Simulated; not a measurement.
The cell of Yb₂Sn₃ is invented: species swapped into a database cell of Al3Cu2 (P-3m1, No. 164), with Sn on the Al sites and Yb on the Cu sites. Lengths were set from tabulated atomic sizes, so they are only a guess.

```cif
data_structure
_symmetry_space_group_name_H-M 'P-3m1'
_symmetry_Int_Tables_number 164
_cell_length_a 4.9881
_cell_length_b 4.9881
_cell_length_c 6.0862
_cell_angle_alpha 90.000
_cell_angle_beta 90.000
_cell_angle_gamma 120.000
_cell_volume 131.14
loop_
_atom_site_label
_atom_site_type_symbol
_atom_site_symmetry_multiplicity
_atom_site_Wyckoff_symbol
_atom_site_fract_x
_atom_site_fract_y
_atom_site_fract_z
_atom_site_occupancy
Yb1 Yb 2 d 0.33333 0.66667 0.83951 1
Sn1 Sn 1 a 0.00000 0.00000 0.00000 1
Sn2 Sn 2 d 0.33333 0.66667 0.34993 1
```

Theory: DFT PBE, scalar-relativistic, plane waves, PAW. Cutoff 420 eV, Gaussian smearing, Γ-centred meshes. Cell and atoms relax first on a coarse mesh, the cell is then made exact in the group found at 0.06 to 0.08 Å, and last on a converged mesh; the steps can't lower the symmetry of their start. No spin polarisation.

A guess keeps its type if space group and coordination stay and the shape of the cell changes little (axis ratios within about 15 %, angles within 6°); the volume may change.

**Question.** Will the relaxed cell still be of the starting type?

**Answer.** It keeps its type. The symmetry stays P-3m1 (No. 164). The volume per atom grows by 13.9 %, from 26.2 to 29.9 Å³. The shortest distance goes from 2.98 Å (Yb–Sn) to 3.10 Å (Yb–Sn). The ratio c/a of the conventional cell changes by a factor of 1.02. Counting neighbours within 15 % of an atom's shortest distance, the start has Sn 6/8, Yb 8 and the end Sn 6/8, Yb 8.

The zero of energy is the elements' standard structures at the same level; no fitted shifts are applied. The references include grey tin.

**Question.** At what energy does it end?

**Answer.** −0.38 eV/atom.

The last run used a 6×6×6 mesh for its 5-atom cell and Gaussian smearing of 0.10 eV. The 4f shell of Yb is treated without a Hubbard U. Trial moments died out on the coarse mesh, so the last step has no spin; another magnetic start might hold. A later test with randomly moved atoms came back to the same energy, though modes that don't fit the test's cell weren't probed. Another cell of the same search, in P-1, lies 81 meV/atom lower, so this cell isn't the stable form at this level.

In counts of neighbours, a slash parts the counts of unlike sites.

Wall time of the runs with 5 atoms in the input, where recorded: PBE single point, 27 s on one thread; PBE cell relaxation (3 runs), 15 to 62 s each on 1 to 4 threads. They ran on Intel Xeon 6975P-C (Granite Rapids). Launch command of the longest: `dft run input.yaml --threads 4 --pin off --max-ram 10240MiB --backend cpu --events-out ev --progress --plain --runs-dir out`. Each time covers all that its run computed. The hosts were shared, so the times are rough. The program was a development build.
